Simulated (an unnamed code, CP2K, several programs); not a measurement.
Energy against volume for Ba3MgTe4, ordered on the rocksalt lattice (Pm-3m) with 8 atoms a cell, at fixed shape and fractional coordinates, computed by several methods (PBE and r2SCAN, where shown, with plane waves in the unnamed code); the cell shown is that of r2SCAN. The symmetry is Pm-3m (No. 221, cubic); conventional cell a = 6.879 Å, 40.70 Å³ an atom. Around Mg lie 6 Te at 3.44 Å; around Te lie 6 Ba at 3.44 Å; around Ba lie 6 Te at 3.44 Å; around Te lie 2 Mg at 3.44 Å and 4 Ba at 3.44 Å. Spin-unpolarised throughout. Whether this structure exists isn't addressed. Energies count from each curve's lowest point; fits are third-order Birch-Murnaghan.

```
CELL_PARAMETERS angstrom
6.87946 0.00000 0.00000
0.00000 6.87946 0.00000
0.00000 0.00000 6.87946
ATOMIC_POSITIONS crystal
Mg 0.00000 0.00000 0.00000
Te 0.50000 0.50000 0.50000
Ba 0.50000 0.50000 0.00000
Te 0.00000 0.00000 0.50000
Ba 0.50000 0.00000 0.50000
Te 0.00000 0.50000 0.00000
Ba 0.00000 0.50000 0.50000
Te 0.50000 0.00000 0.00000
```

light PBE (260 eV, its own mesh), on the shape of the cell shown:
```
V (Å³/atom)  E (meV/atom)
     37.442         39.76
     39.070         12.48
     40.698          0.00
     42.326         13.43
     43.954          5.29
     45.582         44.04
```
The points scatter about a smooth fit, as a low cutoff and a light mesh can make them, so no fit is quoted.

**Question.** PBE, on the shape of its own relaxed cell, gives
```
V (Å³/atom)  E (meV/atom)
     38.373         16.17
     39.597          4.02
     40.822          0.00
     42.047          2.89
     43.271         11.66
```
What equilibrium volume and bulk modulus follow?

**Answer.** V₀ = 40.89 Å³ an atom and B₀ = 30 GPa.

PBE/DZVP (CP2K), on the shape of the cell shown:

| V (Å³/atom) | E (meV/atom) |
| --- | --- |
| 35.814 | 113.92 |
| 38.256 | 34.40 |
| 40.698 | 2.84 |
| 43.140 | 0.00 |
| 45.582 | 20.54 |

The points scatter about a smooth fit, so no fit is quoted.

**Question.** r2SCAN, on the shape of its own relaxed cell, gives
```csv
V (Å³/atom),E (meV/atom)
38.256,16.80
39.477,4.04
40.698,0.00
41.919,3.39
43.140,13.10
```
What equilibrium volume and bulk modulus follow?

**Answer.** V₀ = 40.72 Å³ an atom and B₀ = 32 GPa.

PBE/SZV (CP2K), on the shape of the cell shown:
```tsv
V (Å³/atom)	E (meV/atom)
35.814	334.40
38.256	179.66
40.698	84.71
43.140	27.36
45.582	0.00
```
The lowest point is an end point, so the minimum isn't bracketed.

Wall time of the runs with 8 atoms in the input, where recorded: PBE single point in the unnamed code (11 runs), 1.4 to 7.7 s each; r2SCAN single point in the unnamed code (5 runs), 16 to 20 s each. They ran on 2 threads of Arm Neoverse V1. Each time covers all that its run computed. The hosts were shared, so the times are rough. The unnamed code was a development build.
